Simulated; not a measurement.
Computed with DFT PBE, scalar-relativistic, plane waves, PAW. All cells share a 420 eV cutoff and Γ-centred k meshes spaced at most about 0.3 Å⁻¹ (about 0.25 or finer for metals, 2π included). No spin polarisation in the final relaxations.

These are static total energies at zero pressure.

Two forms of Si2Sn were relaxed alike.

A.

Space group C2/m (No. 12). a = 4.788 Å, b = 4.786 Å, c = 5.533 Å, α = 90.00°, β = 108.26°, γ = 90.00°
| atom | site | symmetry | x | y | z |
| --- | --- | --- | --- | --- | --- |
| Si | 4i | m | 0.7759 | 0.0000 | 0.5690 |
| Sn | 2b | 2/m | 0.5000 | 0.0000 | 0.0000 |

B.

Space group P6_3/mmc (No. 194). a = 3.701 Å, b = 3.701 Å, c = 10.941 Å, α = 90.00°, β = 90.00°, γ = 120.00°
| atom | site | symmetry | x | y | z |
| --- | --- | --- | --- | --- | --- |
| Si | 4f | 3m. | 0.3333 | 0.6667 | 0.0475 |
| Sn | 2d | -6m2 | 0.3333 | 0.6667 | 0.7500 |

**Question.** Which would you expect to be lower, and how large is the difference?

**Answer.** B is lower, by 115 meV/atom. A has Si and Sn ordered on bcc sites, space group C2/m (No. 12), 20.1 Å³/atom and no gap on its mesh; B has space group P6_3/mmc (No. 194), 21.6 Å³/atom and no gap. Counting Si atoms around Sn (those within 1.25 times the shortest such distance or 1.15 times the sum of covalent radii; the shortest distance is added where it is long for a bond), A has Sn 10 from 3.0 Å and B has Sn 8 from 3.1 Å. The lower one is the more open, so pressure narrows the difference. Even the lower one lies +0.27 eV/atom against the reference forms of the elements (uncorrected), so neither is stable at this level. Both come from invented guesses.

Cells relaxed within their symmetry can be saddle points.

The preference for B probably comes from its silicon sublattice rather than from the Si-Sn contacts. Its coordinates describe buckled honeycomb layers with Si-Si bonds close to those in elemental silicon, separated by sheets of tin. In A, silicon forms a buckled square net with more but longer Si-Si bonds, which suggests more delocalised, less directional bonding. Tin's higher count of silicon neighbours in A does not make up for this: the contacts start at 3.0 Å in A and 3.1 Å in B, both well beyond a normal Si-Sn single bond.

B's layers resemble those of Zintl disilicides, but tin is too similar to silicon in electronegativity to donate the electrons that would fill the silicon lone pairs. Both elements favour tetrahedral covalent networks, which neither structure provides, and this fits the metallic character and the positive energy of +0.27 eV/atom. That energy also agrees with the very low mutual solubility of solid silicon and tin, although the comparison leaves open whether a tetrahedral ordering at this composition would lie lower.

Timing: of two of the runs behind this (PBE cell relaxation; inputs of 3 to 6 atoms), the shorter needed 61 s of wall time and the longer 5.7 min, on one thread of Intel Xeon at 2.5 GHz (Skylake/Cascade Lake). Launch command: `dft run input.yaml --threads 1 --pin off --max-ram 2560MiB --backend cpu --events-out ev --progress --plain --runs-dir out`. The hosts were shared with other jobs. The program was a development build.
